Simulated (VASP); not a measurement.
# Sr3Ti4O11 in VASP: notebook

The runs below take Sr3Ti4O11 through work function, core levels, with LDA.

Everything below comes from runs of VASP 6.6.1. Logs are shortened: lines on timing, memory, paths and dates and some standing lists are left out, and cuts for length are marked.

## Step 1: Starting point

The cell holds a slab with vacuum, 18 atoms: a = 3.905 Å, b = 3.905 Å, c = 23.715 Å, α = 90.00°, β = 90.00°, γ = 90.00°.

## Step 2: Work function, LDA

The input, INCAR:

```
PREC = Accurate
ENCUT = 450
EDIFF = 1E-6
ISMEAR = -1
SIGMA = 0.05
LREAL = False
LASPH = True
NELM = 80
ALGO = Normal
ISIF = 2
LWAVE = False
LCHARG = True
GGA = CA
LELF = True
LVHAR = True
LVACPOTAV = True
```

The input, KPOINTS:

```
Automatic mesh
0
Gamma
  6 6 1
```

The input, POSCAR:

```
Sr3Ti4O11                               
1.0
    3.9050000000      0.0000000000      0.0000000000
    0.0000000000      3.9050000000      0.0000000000
    0.0000000000      0.0000000000     23.7150000000
  Ti              O               Sr            
     4    11     3
Direct
     0.5000000000000000    0.5000000000000000    0.2617009494906325
     0.5000000000000000    0.5000000000000000    0.4198789924667427
     0.5000000000000000    0.5000000000000000    0.5801210075332575
     0.5000000000000000    0.5000000000000000    0.7382990505093676
     0.5000000000000000    0.0000000000000000    0.2589363369812808
     0.0000000000000000    0.5000000000000000    0.2589363369812808
     0.5000000000000000    0.5000000000000000    0.3380539454615977
     0.5000000000000000    0.0000000000000000    0.4193449962852733
     0.0000000000000000    0.5000000000000000    0.4193449962852733
     0.5000000000000000    0.5000000000000000    0.5000000000000000
     0.5000000000000000    0.0000000000000000    0.5806550037147264
     0.0000000000000000    0.5000000000000000    0.5806550037147264
     0.5000000000000000    0.5000000000000000    0.6619460545384024
     0.5000000000000000    0.0000000000000000    0.7410636630187194
     1.0000000000000000    0.5000000000000000    0.7410636630187194
     0.0000000000000000    0.0000000000000000    0.3327566694649482
     0.0000000000000000    0.0000000000000000    0.5000000000000000
     0.0000000000000000    0.0000000000000000    0.6672433305350516
```

Potentials or basis: VASP PAW LDA potentials, release 64 (Ti_sv, O, Sr_sv).

The run is started by

```
cat potpaw_LDA.64/Ti_sv/POTCAR potpaw_LDA.64/O/POTCAR potpaw_LDA.64/Sr_sv/POTCAR > POTCAR
mpirun -np 1 vasp_std > vasp.out
```

OUTCAR:

```text
PREC = Accurate
   ENCUT = 450
   EDIFF = 1E-6
   ISMEAR = -1
   LREAL = False
   LASPH = True
   NELM = 80
   ISIF = 2
   GGA = CA

 ion  position               nearest neighbor table
   1  0.500  0.500  0.262-   7 1.81   6 1.95   5 1.95   5 1.95   6 1.95  16 3.23  16 3.23  16 3.23
                            16 3.23
   2  0.500  0.500  0.420-  10 1.90   7 1.94   9 1.95   8 1.95   8 1.95   9 1.95  17 3.35  17 3.35
                            17 3.35  17 3.35  16 3.45  16 3.45  16 3.45  16 3.45
   3  0.500  0.500  0.580-  10 1.90  13 1.94  12 1.95  11 1.95  11 1.95  12 1.95  17 3.35  17 3.35
                            17 3.35  17 3.35  18 3.45  18 3.45  18 3.45  18 3.45
   4  0.500  0.500  0.738-  13 1.81  14 1.95  15 1.95  14 1.95  15 1.95  18 3.23  18 3.23  18 3.23
                            18 3.23
   5  0.500  0.000  0.259-   1 1.95   1 1.95  16 2.62  16 2.62
   6  0.000  0.500  0.259-   1 1.95   1 1.95  16 2.62  16 2.62
   7  0.500  0.500  0.338-   1 1.81   2 1.94  16 2.76  16 2.76  16 2.76  16 2.76
   8  0.500  0.000  0.419-   2 1.95   2 1.95  17 2.73  17 2.73  16 2.83  16 2.83
   9  0.000  0.500  0.419-   2 1.95   2 1.95  17 2.73  17 2.73  16 2.83  16 2.83
  10  0.500  0.500  0.500-   2 1.90   3 1.90  17 2.76  17 2.76  17 2.76  17 2.76
  11  0.500  0.000  0.581-   3 1.95   3 1.95  17 2.73  17 2.73  18 2.83  18 2.83
  12  0.000  0.500  0.581-   3 1.95   3 1.95  17 2.73  17 2.73  18 2.83  18 2.83
  13  0.500  0.500  0.662-   4 1.81   3 1.94  18 2.76  18 2.76  18 2.76  18 2.76
  14  0.500  0.000  0.741-   4 1.95   4 1.95  18 2.62  18 2.62
  15  0.000  0.500  0.741-   4 1.95   4 1.95  18 2.62  18 2.62
  16  0.000  0.000  0.333-   5 2.62   6 2.62   6 2.62   5 2.62   7 2.76   7 2.76   7 2.76   7 2.76
                             8 2.83   9 2.83   8 2.83   9 2.83   1 3.23   1 3.23   1 3.23   1 3.23
  17  0.000  0.000  0.500-   8 2.73   9 2.73  11 2.73  12 2.73   9 2.73  12 2.73   8 2.73  11 2.73
                            10 2.76  10 2.76  10 2.76  10 2.76   2 3.35   3 3.35   3 3.35   3 3.35
  18  0.000  0.000  0.667-  14 2.62  15 2.62  15 2.62  14 2.62  13 2.76  13 2.76  13 2.76  13 2.76
                            11 2.83  12 2.83  12 2.83  11 2.83   4 3.23   4 3.23   4 3.23   4 3.23

  LATTYP: Found a simple tetragonal cell.
 ALAT       =     3.9050000000
 C/A-ratio  =     6.0729833547

  Lattice vectors:

 A1 = (   3.9050000000,   0.0000000000,   0.0000000000)
 A2 = (   0.0000000000,   3.9050000000,   0.0000000000)
 A3 = (   0.0000000000,   0.0000000000,  23.7150000000)

Analysis of symmetry for initial positions (statically):
=====================================================================
 Subroutine PRICEL returns:
 Original cell was already a primitive cell.

 Routine SETGRP: Setting up the symmetry group for a
 simple tetragonal supercell.

 Subroutine GETGRP returns: Found 16 space group operations
 (whereof 16 operations were pure point group operations)
 out of a pool of 16 trial point group operations.

The static configuration has the point symmetry D_4h.

Analysis of symmetry for dynamics (positions and initial velocities):
=====================================================================
 Subroutine PRICEL returns:
 Original cell was already a primitive cell.

 Routine SETGRP: Setting up the symmetry group for a
 simple tetragonal supercell.

 Subroutine GETGRP returns: Found 16 space group operations
 (whereof 16 operations were pure point group operations)
 out of a pool of 16 trial point group operations.

The dynamic configuration has the point symmetry D_4h.

 Subroutine INISYM returns: Found 16 space group operations
 (whereof 16 operations are pure point group operations),
 and found     1 'primitive' translations

----------------------------------------------------------------------------------------

                                     Primitive cell

  volume of cell :     361.6306

  direct lattice vectors                    reciprocal lattice vectors
     3.905000000  0.000000000  0.000000000     0.256081946  0.000000000  0.000000000
     0.000000000  3.905000000  0.000000000     0.000000000  0.256081946  0.000000000
     0.000000000  0.000000000 23.715000000     0.000000000  0.000000000  0.042167405

  length of vectors
     3.905000000  3.905000000 23.715000000     0.256081946  0.256081946  0.042167405

  position of ions in fractional coordinates (direct lattice)
     0.500000000  0.500000000  0.261700949
     0.500000000  0.500000000  0.419878992
     0.500000000  0.500000000  0.580121008
     0.500000000  0.500000000  0.738299051
     0.500000000  0.000000000  0.258936337
     0.000000000  0.500000000  0.258936337
[... 10 lines left out ...]
     0.000000000  0.000000000  0.500000000
     0.000000000  0.000000000  0.667243331

  ion indices of the primitive-cell ions
   primitive index   ion index
                 1           1
                 2           2
                 3           3
                 4           4
                 5           5
                 6           6
[... 10 lines left out ...]
                17          17
                18          18

----------------------------------------------------------------------------------------

 KPOINTS: Automatic mesh

Automatic generation of k-mesh.
 Grid dimensions read from file:
 generate k-points for:    6    6    1

 Generating k-lattice:

  Cartesian coordinates                     Fractional coordinates (reciprocal lattice)
     0.042680324  0.000000000  0.000000000     0.166666667  0.000000000  0.000000000
     0.000000000  0.042680324  0.000000000     0.000000000  0.166666667  0.000000000
     0.000000000  0.000000000  0.042167405     0.000000000  0.000000000  1.000000000

  Length of vectors
     0.042680324  0.042680324  0.042167405

  Shift w.r.t. Gamma in fractional coordinates (k-lattice)
     0.000000000  0.000000000  0.000000000

 Subroutine IBZKPT returns following result:
 ===========================================

 Found     10 irreducible k-points:

 Following reciprocal coordinates:
            Coordinates               Weight
  0.000000  0.000000  0.000000      1.000000
  0.166667  0.000000  0.000000      4.000000
  0.333333  0.000000  0.000000      4.000000
  0.500000  0.000000  0.000000      2.000000
  0.166667  0.166667  0.000000      4.000000
  0.333333  0.166667  0.000000      8.000000
  0.500000  0.166667  0.000000      4.000000
  0.333333  0.333333  0.000000      4.000000
  0.500000  0.333333  0.000000      4.000000
  0.500000  0.500000  0.000000      1.000000
   k-points           NKPTS =     10   k-points in BZ     NKDIM =     10   number of bands    NBANDS=     86
   number of dos      NEDOS =    301   number of ions     NIONS =     18
   total plane-waves  NPLWV = 131712
   dimension x,y,z NGX =    28 NGY =   28 NGZ =  168
   dimension x,y,z NGXF=    56 NGYF=   56 NGZF=  336
   ions per type =               4  11   3
   NGX,Y,Z   is equivalent  to a cutoff of  11.92, 11.92, 11.78 a.u.
   NGXF,Y,Z  is equivalent  to a cutoff of  23.84, 23.84, 23.55 a.u.
 SYSTEM =  unknown system
   PREC   = accura    normal or accurate (medium, high low for compatibility)
   ISTART =      0    job   : 0-new  1-cont  2-samecut
   ICHARG =      2    charge: 1-file 2-atom 10-const
   ISPIN  =      1    spin polarized calculation?
   LNONCOLLINEAR =      F non collinear calculations
   LSORBIT =      F    spin-orbit coupling
   LASPH  =      T    aspherical Exc in radial PAW
   ENCUT  =  450.0 eV  33.07 Ry    5.75 a.u.   6.75  6.75 41.02*2*pi/ulx,y,z
   NELM   =     80;   NELMIN=  2; NELMDL= -5     # of ELM steps
   EDIFF  = 0.1E-05   stopping-criterion for ELM
   LREAL  =      F    real-space projection
   EDIFFG = 0.1E-04   stopping-criterion for IOM
   NSW    =      0    number of steps for IOM
   IBRION =     -1    ionic relax: 0-MD 1-quasi-New 2-CG
   NFREE  =      0    steps in history (QN), initial steepest desc. (CG)
   ISIF   =      2    stress and relaxation
   ISYM   =      2    0-nonsym 1-usesym 2-fastsym
   POTIM  = 0.5000    time-step for ionic-motion
   TEBEG  =    0.0;   TEEND  =   0.0 temperature during run
   PSTRESS=    0.0 pullay stress
   NELECT =     144.0000    total number of electrons
   NUPDOWN=      -1.0000    fix difference up-down
   EMIN   =  10.00;   EMAX   =-10.00  energy-range for DOS
   EFERMI =   0.00;   METHOD = LEGACY
   ISMEAR =    -1;   SIGMA  =   0.05  broadening in eV -4-tet -1-fermi 0-gaus
   EFERMI_NEDOS =   21; number of points for ismear=-14 and -15
   IALGO  =     38    algorithm
   IMIX   =      4    mixing-type and parameters
     AMIX     =   0.40;   BMIX     =  1.00
     AMIX_MAG =   1.60;   BMIX_MAG =  1.00
  volume/ion in A,a.u.               =      20.09       135.58
  Fermi-wavevector in a.u.,A,eV,Ry     =   1.204409  2.276003 19.736619  1.450601
  Thomas-Fermi vector in A             =   2.340135
   LORBIT       =      0    0 simple, 1 ext, 2 COOP (PROOUT), +10 PAW based schemes
   GGA     = CA    functional components
   LHFCALC =     F    Hartree Fock is set to
   AEXX    =    0.0000 exact exchange contribution
   IVDW    =     0    specifies the selected vdW correction
   LEPSILON=     F    determine dielectric tensor
   LRPA    =     F    only Hartree local field effects (RPA)
 non-spin polarized calculation
  energy-cutoff  :      450.00
  volume of cell :      361.63
 maximum number of plane-waves:      7862
 NGX is ok and might be reduce to    28
   NGX = 13   NGY = 13   NGZ = 83

 number of electron     144.0000057 magnetization

 Free energy of the ion-electron system (eV)
  ---------------------------------------------------
  ext. energy  EPLUGINS =         0.00000000
  ---------------------------------------------------
  free energy    TOTEN  =      -159.47371435 eV

  energy without entropy =     -159.47371108  energy(sigma->0) =     -159.47371272

 E-fermi :   0.7810     XC(G=0):  -7.3768

 val. band max:        0.2474453751   @ k =   0.5000   0.5000   0.0000
 cond. band min:       1.3320807760   @ k =   0.0000   0.0000   0.0000
 fundamental gap:      1.0846354009
 Fermi energy:         0.7809886702

 k-point     1 :       0.0000    0.0000    0.0000
  band No.  band energies     occupation
      1     -56.2166      2.00000
      2     -56.2152      2.00000
      3     -56.0084      2.00000
      4     -56.0083      2.00000
      5     -33.0761      2.00000
      6     -32.9986      2.00000
[... 76 lines left out ...]
     83       3.2837      0.00000
     84       3.2837      0.00000

 k-point     2 :       0.1667    0.0000    0.0000
  band No.  band energies     occupation
      1     -56.2162      2.00000
      2     -56.2148      2.00000
      3     -56.0080      2.00000
      4     -56.0079      2.00000
      5     -33.0648      2.00000
      6     -32.9929      2.00000
[... 685 lines left out ...]
     83       4.0932      0.00000
     84       4.0949      0.00000

 k-point    10 :       0.5000    0.5000    0.0000
  band No.  band energies     occupation
      1     -56.2132      2.00000
      2     -56.2119      2.00000
      3     -56.0051      2.00000
      4     -56.0051      2.00000
      5     -33.0160      2.00000
      6     -32.9714      2.00000
[... 76 lines left out ...]
     83       4.0420      0.00000
     84       4.2154      0.00000
 [bands above 84 left out]

------------------------ aborting loop because EDIFF is reached ----------------------------------------

  FORCE on cell =-STRESS in cart. coord.  units (eV):
  Direction    XX          YY          ZZ          XY          YZ          ZX
  --------------------------------------------------------------------------------------
  -------------------------------------------------------------------------------------
  Total      -12.7482614    -12.7482614     -1.7086008      0.0000000     -0.0000000      0.0000000
  in kB      -56.4802144    -56.4802144     -7.5698275      0.0000000     -0.0000000      0.0000000
  external PRESSURE =     -40.1767521 kB  Pullay stress =       0.0000000 kB

 VOLUME and BASIS-vectors are now :
 -----------------------------------------------------------------------------
  energy-cutoff  :      450.00
  volume of cell :      361.63
      direct lattice vectors                 reciprocal lattice vectors
     3.905000000  0.000000000  0.000000000     0.256081946  0.000000000  0.000000000
     0.000000000  3.905000000  0.000000000     0.000000000  0.256081946  0.000000000
     0.000000000  0.000000000 23.715000000     0.000000000  0.000000000  0.042167405

 POSITION                                       TOTAL-FORCE (eV/Angst)
 -----------------------------------------------------------------------------------
      1.95250      1.95250      6.20624        -0.000000      0.000000     -0.003334
      1.95250      1.95250      9.95743         0.000000     -0.000000      0.002479
      1.95250      1.95250     13.75757        -0.000000     -0.000000     -0.002479
      1.95250      1.95250     17.50876         0.000000      0.000000      0.003334
      1.95250      0.00000      6.14068        -0.000000     -0.000000     -0.001988
      0.00000      1.95250      6.14068         0.000000     -0.000000     -0.001988
[... 10 lines left out ...]
      0.00000      0.00000     11.85750         0.000000     -0.000000     -0.000000
      0.00000      0.00000     15.82368         0.000000     -0.000000      0.000059
 -----------------------------------------------------------------------------------
    total drift:                                0.000000      0.000000      0.000000

  FREE ENERGIE OF THE ION-ELECTRON SYSTEM (eV)
  ---------------------------------------------------
  free  energy   TOTEN  =      -159.4737143548 eV

  energy  without entropy=     -159.4737110844  energy(sigma->0) =     -159.47371272
```

Run time: 5.6 min. Hardware: 1 thread of Intel Xeon Platinum 8559C (Emerald Rapids), shared host; peak memory 0.41 GiB.

What came out:

```
Free energy            : -159.4737 eV
Largest force          : 0.004 eV/Å
Band gap on the k mesh : 1.08 eV, indirect (least direct gap 1.78 eV)
```

Forces in eV/Å, atoms in the order of the input:
```
Ti   0.000  0.000 -0.003
Ti   0.000  0.000  0.002
Ti   0.000  0.000 -0.002
Ti   0.000  0.000  0.003
O    0.000  0.000 -0.002
O    0.000  0.000 -0.002
O    0.000  0.000 -0.004
O    0.000  0.000  0.002
O    0.000  0.000  0.002
O    0.000  0.000  0.000
O    0.000  0.000 -0.002
O    0.000  0.000 -0.002
O    0.000  0.000  0.004
O    0.000  0.000  0.002
O    0.000  0.000  0.002
Sr   0.000  0.000  0.000
Sr   0.000  0.000  0.000
Sr   0.000  0.000  0.000
```

Caveat: the cutoff is under 1.25 times the usual one of these potentials, so pressure, stress and relaxed cells hold a basis-set (Pulay) error. Expect the measured gap to be larger: semilocal functionals such as LDA lack the derivative discontinuity.

(Continued in part 2 of 2.)
